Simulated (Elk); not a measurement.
# Pb (fcc type) with the speed of light scaled

```
CELL_PARAMETERS angstrom
0.00000 2.51748 2.51748
2.51748 0.00000 2.51748
2.51748 2.51748 0.00000
ATOMIC_POSITIONS crystal
Pb 0.00000 0.00000 0.00000
```

The cell is held at a set volume and isn't relaxed, so it needn't be at zero pressure.

Computed with Elk 11.2.3 (with local patches); functional PBE, with spin–orbit coupling. Settings: a Γ-centred 13×13×13 k mesh, Fermi–Dirac smearing of 0.082 eV, R·Kmax = 7.5, lmax = 8, sphere radii Pb 2.60 bohr, no spin polarisation. Methods: all-electron APW+lo with Dirac cores.

Elk adds spin–orbit coupling in a second variation, which leaves splittings of heavy p states low (gaps of thallium halides came out 0.2 eV above those of Dirac's equation). Elk's basis wasn't converged run by run.

The speed of light is multiplied by the factor in the first column at a fixed cell: 100 is the non-relativistic limit, and factors under 1 make relativity stronger than in nature. Core levels are depths below the Fermi level (valence top where gapped); d and s states are counted within 12 eV under the Fermi level. The bcc partner has the same volume and radius and a 14×14×14 mesh; energies are extrapolated to zero smearing.

```tsv
c/c0	N(EF), interpolated DOS (states/eV/atom)	Pb 5s (eV)	Pb 5p splitting (eV)	filled s in the sphere (e)	E(fcc) − E(bcc) (meV/atom)	sphere electrons − Z, Pb
0.8	0.64	166.0	43.26	1.43	-23.0	-1.947
1	0.57	139.4	22.34	1.37	-35.8	-2.140
1.15	0.57	130.8	15.60	1.29	?	-2.221
100	0.58	110.2	0.00	1.05	19.0	-2.445
```

**Question.** Give the missing entry: row "1.15", column "E(fcc) − E(bcc) (meV/atom)".

**Answer.** -28.7.

**Question.** How does the Pb 5p splitting scale with c?

**Answer.** From c/c0 = 0.8 to 1.15 it falls from 43.26 to 15.60 eV, a power of c^-2.81. First-order theory gives c^−2; the excess comes from higher orders in (Z/c)², which pull the p1/2 state in.

Cost: 8 timed runs behind this took 58 to 70 s of wall time each (median 62 s), on one thread of Arm Neoverse V1. Launch command: `OMP_NUM_THREADS=1 elk`. The hosts were shared with other jobs, which can slow a run.
